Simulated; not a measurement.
All numbers below come from DFT PBE, scalar-relativistic, plane waves, PAW. Settings: cutoff 420 eV, Γ-centred meshes spaced at most about 0.3 Å⁻¹, and about 0.25 Å⁻¹ or finer for metals (2π included), Gaussian smearing. No spin polarisation.

All energies are static (0 K, no zero-point motion).

Two forms of SiSn4 were relaxed alike.

A.

```
Si Sn
1.0
    -4.16650    4.16650    1.88954
     4.16650   -4.16650    1.88954
     4.16650    4.16650   -1.88954
Si Sn
1 4
Direct
  0.50000 0.50000 0.00000
  0.00000 0.73141 0.73141
  0.00000 0.26859 0.26859
  0.73141 0.00000 0.73141
  0.26859 0.00000 0.26859
```

B.

```
Si Sn
1.0
     3.32079    0.00000    0.00000
    -1.66040    2.87589    0.00000
     0.00000    0.00000   26.73230
Si Sn
2 8
Cartesian
  1.6604 0.9586 9.5283
  0.0000 1.9173 17.2040
  1.6604 0.9586 4.2449
  1.6604 0.9586 14.8656
  1.6604 0.9586 19.5648
  1.6604 0.9586 25.3006
  0.0000 1.9173 1.4317
  0.0000 1.9173 7.1675
  0.0000 1.9173 11.8667
  0.0000 1.9173 22.4874
```

Question: Which form is favoured at zero pressure, and by what margin per atom?

Answer: A is lower, by 67 meV/atom. A has space group I4/mmm (No. 139), 26.2 Å³/atom and no gap on its mesh; B has Si and Sn ordered on hcp sites, space group P-3m1 (No. 164), 25.5 Å³/atom and no gap. Counting Sn atoms around Si (those within 1.25 times the shortest such distance or 1.15 times the sum of covalent radii; the shortest distance is added where it is long for a bond), A has Si 8 and B has Si 6 from 3.0 Å. Even the lower one lies +0.18 eV/atom against the reference forms of the elements (uncorrected), so neither is stable at this level. Both come from invented guesses. Shaken at random and relaxed again, A came back.

Cells without such a test can be saddle points.

Form A is favoured by 67 meV/atom, although B is the denser packing, so the preference doesn't come from filling space more tightly. In B, silicon occupies whole close-packed layers that must share their in-plane spacing with the tin layers. This stretches the Si-Si contacts far beyond a normal bond, and the size mismatch probably accounts for much of B's penalty. A instead places silicon between squares of tin, where the Si-Sn contacts are somewhat shorter but still long for two-centre covalent bonds.

Both elements belong to group 14 and differ little in electronegativity, so charge transfer can hardly repay the loss of the strong tetrahedral bonding in elemental silicon. The positive energy of +0.18 eV/atom fits this picture and the well-known near-immiscibility of solid silicon and tin. B's smaller volume means that compression would initially narrow A's advantage, though a crossing can't be located from these data. A diamond-derived ordering at the same composition could lie below both forms.
